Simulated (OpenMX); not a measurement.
# Mn in OpenMX: a series of runs

Runs on Mn. Level: PBE. Tasks: single point.

All numbers are computed with OpenMX 3.8.5; they aren't measurements. Logs are shortened: lines on timing, memory, paths and dates and some standing lists are left out, and cuts for length are marked.

**1. The structure**

The cell holds a sheet with vacuum, 1 atom: a = 2.614 Å, b = 2.614 Å, c = 23.800 Å, α = 90.00°, β = 90.00°, γ = 90.00°.

The cell was built by a generator and needn't be a form met in nature.

**2. Single point, PBE**

Mn.dat reads:

```
System.CurrrentDirectory             ./
System.Name                          Mn
DATA.PATH                            ./DFT_DATA13
level.of.stdout                      1
level.of.fileout                     1
Species.Number                       1
<Definition.of.Atomic.Species
  Mn  Mn6.0-s3p2d2           Mn_PBE13
Definition.of.Atomic.Species>

Atoms.Number                         1
Atoms.SpeciesAndCoordinates.Unit     FRAC
<Atoms.SpeciesAndCoordinates
    1  Mn    0.0000000000    0.0000000000    0.2941200000   7.500  7.500
Atoms.SpeciesAndCoordinates>

Atoms.UnitVectors.Unit               Ang
<Atoms.UnitVectors
     2.6143200000    0.0000000000    0.0000000000
     0.0000000000    2.6143200000    0.0000000000
     0.0000000000    0.0000000000   23.8000000000
Atoms.UnitVectors>

scf.XcType                           GGA-PBE
scf.SpinPolarization                 off
scf.ElectronicTemperature            580.226
scf.energycutoff                     400.0
scf.maxIter                          100
scf.EigenvalueSolver                 band
scf.Kgrid                            7 7 1
scf.Mixing.Type                      rmm-diisk
scf.Init.Mixing.Weight               0.05
scf.Min.Mixing.Weight                0.001
scf.Max.Mixing.Weight                0.3
scf.Mixing.History                   25
scf.Mixing.StartPulay                8
scf.criterion                        1.0e-8
MD.Type                              nomd
```

Potentials or basis: OpenMX 2013 PBE set, Mn6.0-s3p2d2, grid cutoff 400 Ry.

Run with:

```bash
openmx Mn.dat -nt 1 > Mn.std
```

Mn.out:

```text
Required cutoff energy (Ryd) for 3D-grids = 400.0000
      Used cutoff energy (Ryd) for 3D-grids = 414.0803, 414.0803, 404.6999
  Num. of grids of a-, b-, and c-axes = 32, 32, 288

  Num.Grid1.    32
  Num.Grid2.    32
  Num.Grid3.   288

  Cell_Volume =   1097.718428148928 (Bohr^3)
  GridVol     =      0.003722189766 (Bohr^3)
  Cell vectors (bohr) of the grid cell (gtv)
    gtv_a =  0.154385888952,  0.000000000000,  0.000000000000
    gtv_b =  0.000000000000,  0.154385888952,  0.000000000000
    gtv_c =  0.000000000000,  0.000000000000,  0.156164856001
    |gtv_a| =  0.154385888952
    |gtv_b| =  0.154385888952
    |gtv_c| =  0.156164856001

***********************************************************

***********************************************************
                  SCF history at MD= 1
***********************************************************

   SCF=   1  NormRD=  1.000000000000  Uele= -19.666288763067
   SCF=   2  NormRD=  1.263373120256  Uele= -19.514890742603
   SCF=   3  NormRD=  1.226211063857  Uele= -19.491797980514
   SCF=   4  NormRD=  0.833887571937  Uele= -19.153212358662
   SCF=   5  NormRD=  0.591031751050  Uele= -19.099784866106
   SCF=   6  NormRD=  0.423261362935  Uele= -19.050695198665
   SCF=   7  NormRD=  0.305959708124  Uele= -19.009566255123
   SCF=   8  NormRD=  0.224186247287  Uele= -18.974646921238
   SCF=   9  NormRD=  0.060075425887  Uele= -18.733131580979
   SCF=  10  NormRD=  0.037886933056  Uele= -18.703375821315
   SCF=  11  NormRD=  0.013155485063  Uele= -18.639338609192
   SCF=  12  NormRD=  0.002900815152  Uele= -18.639035500848
   SCF=  13  NormRD=  0.000124283656  Uele= -18.637293266857
   SCF=  14  NormRD=  0.000043742465  Uele= -18.637163690821
   SCF=  15  NormRD=  0.000016037922  Uele= -18.637165586051
   SCF=  16  NormRD=  0.000000344349  Uele= -18.637171481722
   SCF=  17  NormRD=  0.000000440773  Uele= -18.637171410399
   SCF=  18  NormRD=  0.000000031985  Uele= -18.637171407670

***********************************************************
        Total energy (Hartree) at MD = 1
***********************************************************

  Uele.        -18.637171407670

  Ukin.         55.028844970058
  UH0.        -370.224632460042
  UH1.           0.007553187599
  Una.         -54.034158651850
  Unl.          -5.520025559952
  Uxc0.         -6.300673884038
  Uxc1.         -6.300673884038
  Ucore.       282.508471337386
  Uhub.          0.000000000000
  Ucs.           0.000000000000
  Uzs.           0.000000000000
  Uzo.           0.000000000000
  Uef.           0.000000000000
  UvdW           0.000000000000
  Utot.       -104.835294944877

  Note:
[... 19 lines left out ...]
  (see also PRB 72, 045121(2005) for the energy contributions)

  Chemical potential (Hartree)      -0.137175456109

***********************************************************
           Eigenvalues (Hartree) of SCF KS-eq.
***********************************************************

   Chemical Potential (Hatree) =  -0.13717545610948
   Number of States            =  15.00000000000006
   Eigenvalues
              Up-spin           Down-spin

   kloop=0
   k1=  -0.42857 k2=  -0.42857 k3=   0.00000

    1   -3.03256483499728  -3.03256483499728
    2   -1.89306980239240  -1.89306980239240
    3   -1.89304769835801  -1.89304769835801
    4   -1.88319280105373  -1.88319280105373
    5   -0.21711848621547  -0.21711848621547
    6   -0.16440793895788  -0.16440793895788
    7   -0.16180376961752  -0.16180376961752
    8   -0.12302767298881  -0.12302767298881
    9   -0.08638893684395  -0.08638893684395
   10    0.05153165050882   0.05153165050882
   11    0.12698799646447   0.12698799646447
   12    0.28871290876021   0.28871290876021
   13    0.29433656395303   0.29433656395303
   14    0.35754491269018   0.35754491269018
   [... 5 higher levels ...]

   kloop=1
   k1=  -0.42857 k2=  -0.28572 k3=   0.00000

    1   -3.03281516058740  -3.03281516058740
    2   -1.89340466955797  -1.89340466955797
    3   -1.89026760920550  -1.89026760920550
    4   -1.88356632731022  -1.88356632731022
    5   -0.19928485488982  -0.19928485488982
    6   -0.17103776344499  -0.17103776344499
    7   -0.14636701572495  -0.14636701572495
    8   -0.13566800485284  -0.13566800485284
    9   -0.12293830799739  -0.12293830799739
   10   -0.01860446553484  -0.01860446553484
   11    0.11436132829331   0.11436132829331
   12    0.20691441330791   0.20691441330791
   13    0.37974130090764   0.37974130090764
   14    0.39494756235656   0.39494756235656
   [... 5 higher levels ...]

   [... 22 further k-points ...]

   kloop=24
   k1=   0.00000 k2=  -0.00000 k3=   0.00000

    1   -3.03445754729695  -3.03445754729695
    2   -1.88568232462975  -1.88568232462975
    3   -1.88568231567943  -1.88568231567943
    4   -1.88479797204042  -1.88479797204042
    5   -0.29616719661331  -0.29616719661331
    6   -0.20643555451515  -0.20643555451515
    7   -0.16352848991076  -0.16352848991076
    8   -0.11489092425750  -0.11489092425750
    9   -0.11489091671997  -0.11489091671997
   10   -0.09855533470283  -0.09855533470283
   11   -0.04462258985152  -0.04462258985152
   12    0.35288078388990   0.35288078388990
   13    0.56972647286180   0.56972647286180
   14    0.56972648396239   0.56972648396239
   [... 5 higher levels ...]

***********************************************************
                   Mulliken populations
***********************************************************

  Total spin moment (muB)   0.000000000

                    Up spin      Down spin     Sum           Diff
      1   Mn      7.500000000  7.500000000  15.000000000   0.000000000

 Sum of MulP: up   =     7.50000 down          =     7.50000
              total=    15.00000 ideal(neutral)=    15.00000

  Decomposed Mulliken populations

    1   Mn          Up spin      Down spin     Sum           Diff
            multiple
  s           0    0.999996301  0.999996301   1.999992602   0.000000000
   sum over m      0.999996301  0.999996301   1.999992602   0.000000000
  s           1    0.422256363  0.422256363   0.844512725   0.000000000
   sum over m      0.422256363  0.422256363   0.844512725   0.000000000
  s           2   -0.000978438 -0.000978438  -0.001956876   0.000000000
   sum over m     -0.000978438 -0.000978438  -0.001956876   0.000000000
   sum over m+mul  1.421274226  1.421274226   2.842548451   0.000000000
  px          0    0.999397431  0.999397431   1.998794862   0.000000000
  py          0    0.999397433  0.999397433   1.998794866   0.000000000
  pz          0    0.999981372  0.999981372   1.999962745   0.000000000
   sum over m      2.998776236  2.998776236   5.997552473   0.000000000
  px          1    0.061224589  0.061224589   0.122449178   0.000000000
  py          1    0.061225080  0.061225080   0.122450161   0.000000000
  pz          1    0.029430326  0.029430326   0.058860651   0.000000000
   sum over m      0.151879995  0.151879995   0.303759990   0.000000000
   sum over m+mul  3.150656232  3.150656232   6.301312463   0.000000000
  d3z^2-r^2   0    0.547699275  0.547699275   1.095398550   0.000000000
  dx^2-y^2    0    0.678363537  0.678363537   1.356727075   0.000000000
  dxy         0    0.431379598  0.431379598   0.862759196   0.000000000
  dxz         0    0.605694291  0.605694291   1.211388582   0.000000000
  dyz         0    0.605697898  0.605697898   1.211395797   0.000000000
   sum over m      2.868834600  2.868834600   5.737669200   0.000000000
  d3z^2-r^2   1    0.003197652  0.003197652   0.006395303   0.000000000
  dx^2-y^2    1    0.010009366  0.010009366   0.020018731   0.000000000
  dxy         1    0.020917242  0.020917242   0.041834484   0.000000000
  dxz         1    0.012555282  0.012555282   0.025110565   0.000000000
  dyz         1    0.012555401  0.012555401   0.025110802   0.000000000
   sum over m      0.059234943  0.059234943   0.118469886   0.000000000
   sum over m+mul  2.928069543  2.928069543   5.856139086   0.000000000

***********************************************************
       xyz-coordinates (Ang) and forces (Hartree/Bohr)
***********************************************************

<coordinates.forces
  1
    1    Mn     0.00000   0.00000   7.00006  -0.000000000004 -0.000000000000  0.000169213048
coordinates.forces>

***********************************************************
       Fractional coordinates of the final structure
***********************************************************

     1     Mn     0.00000000000000   0.00000000000000   0.29412000000000
```

Wall time 9.9 s (1 thread of AMD EPYC 9R45 (Zen 5), shared host); peak memory 0.6 GiB.

What came out:

| Property | Result |
| --- | --- |
| Free energy | -2852.7540 eV |
| Band gap on the k mesh | none (metal or under the smearing width) |

Caveat: no basis functions reach into the vacuum, so the work function isn't listed; the basis of atomic orbitals isn't converged, which shifts pressures, moduli and gaps; the run has no spin polarisation.

**3. Single point, PBE, collinear spin, ferromagnetic start**

Mn.dat, as its differences from that of step 2:

```diff
@@ -13,3 +13,3 @@
 <Atoms.SpeciesAndCoordinates
-    1  Mn    0.0000000000    0.0000000000    0.2941200000   7.500  7.500
+    1  Mn    0.0000000000    0.0000000000    0.2941200000   9.500  5.500
 Atoms.SpeciesAndCoordinates>
@@ -24,6 +24,6 @@
 scf.XcType                           GGA-PBE
-scf.SpinPolarization                 off
+scf.SpinPolarization                 on
 scf.ElectronicTemperature            580.226
 scf.energycutoff                     400.0
-scf.maxIter                          100
+scf.maxIter                          160
 scf.EigenvalueSolver                 band
@@ -31,7 +31,7 @@
 scf.Mixing.Type                      rmm-diisk
-scf.Init.Mixing.Weight               0.05
+scf.Init.Mixing.Weight               0.01
 scf.Min.Mixing.Weight                0.001
-scf.Max.Mixing.Weight                0.3
-scf.Mixing.History                   25
-scf.Mixing.StartPulay                8
+scf.Max.Mixing.Weight                0.2
+scf.Mixing.History                   40
+scf.Mixing.StartPulay                15
 scf.criterion                        1.0e-8
```

Potentials or basis: OpenMX 2013 PBE set, Mn6.0-s3p2d2, grid cutoff 400 Ry.

Run with:

```bash
openmx Mn.dat -nt 1 > Mn.std
```

It took 20 s on 1 thread of AMD EPYC 9R45 (Zen 5), shared host; peak memory 1.1 GiB.

The run converged. Its results:

- Free energy: -2854.1759 eV
- Band gap on the k mesh: none (metal or under the smearing width)
- Net moment: 4.18 μB per cell
- Site moments: Mn +4.18 μB

Levels at points of the mesh, in eV from the Fermi level:
Spin up:
| k point | band 6 | band 7 | band 8 | band 9 | band 10 | band 11 | band 12 | band 13 | band 14 | band 15 |
| --- | --- | --- | --- | --- | --- | --- | --- | --- | --- | --- |
| (0.00, 0.00, 0.00) | -3.59 | -3.07 | -1.70 | -1.70 | -0.83 | 0.75 | 11.62 | 17.69 | 17.69 | 20.33 |
Spin down:
```tsv
k point	band 2	band 3	band 4	band 5	band 6	band 7	band 8	band 9
(0.00, 0.00, 0.00)	-45.75	-45.48	-45.48	-4.60	-0.58	0.45	2.24	2.24
```

Caveat: no basis functions reach into the vacuum, so the work function isn't listed; the basis of atomic orbitals isn't converged, which shifts pressures, moduli and gaps.

**4. Single point, PBE, non-collinear spin, ferromagnetic start**

Mn.dat, as its differences from that of step 3:

```diff
@@ -13,3 +13,3 @@
 <Atoms.SpeciesAndCoordinates
-    1  Mn    0.0000000000    0.0000000000    0.2941200000   9.500  5.500
+    1  Mn    0.0000000000    0.0000000000    0.2941200000   9.500  5.500    90.00    0.00   90.00    0.00  0  off
 Atoms.SpeciesAndCoordinates>
@@ -24,3 +24,3 @@
 scf.XcType                           GGA-PBE
-scf.SpinPolarization                 on
+scf.SpinPolarization                 nc
 scf.ElectronicTemperature            580.226
@@ -36,3 +36,3 @@
 scf.Mixing.StartPulay                15
-scf.criterion                        1.0e-8
+scf.criterion                        1.0e-7
 MD.Type                              nomd
```

Run with:

```bash
openmx Mn.dat -nt 1 > Mn.std
```

It took 32 s on 1 thread of AMD EPYC 9R45 (Zen 5), shared host; peak memory 1.5 GiB.

It converged, with:

| Item | Value |
| --- | --- |
| Free energy | -2854.1756 eV |
| Band gap on the k mesh | none (metal or under the smearing width) |
| Net moment | 4.18 μB per cell |

Levels at points of the mesh, in eV from the Fermi level:
```
           k point  band 11  band 12  band 13  band 14  band 15  band 16  band 17  band 18  band 19  band 20
(0.00, 0.00, 0.00)    -3.59    -3.07    -1.70    -1.70    -0.83    -0.59     0.45     0.75     2.24     2.24
```

Moments on the atoms (μB; x, y, z):
```
Mn  4.18 0.00 0.00
```

Caveat: no basis functions reach into the vacuum, so the work function isn't listed; the basis of atomic orbitals isn't converged, which shifts pressures, moduli and gaps.

**5. Overview**

| spin | SCF threshold | max SCF cycles | gap on the mesh (eV) | moment (μB) |
| --- | --- | --- | --- | --- |
| off | 1e-08 Ha | 100 | none | - |
| collinear, ferromagnetic start | 1e-08 Ha | 160 | none | 4.18 |
| non-collinear, ferromagnetic start | 1e-07 Ha | 160 | none | 4.18 |

Alike in all rows: task single point; level PBE; potentials or basis OpenMX 2013 PBE set, Mn6.0-s3p2d2, grid cutoff 400 Ry; cell as given; k mesh 7 × 7 × 1; smearing fermi-dirac 0.05 eV.

Caveats: no basis functions reach into the vacuum, so the work function isn't listed; the basis of atomic orbitals isn't converged, which shifts pressures, moduli and gaps.

Absolute energies hang on the potentials; compare differences alone.
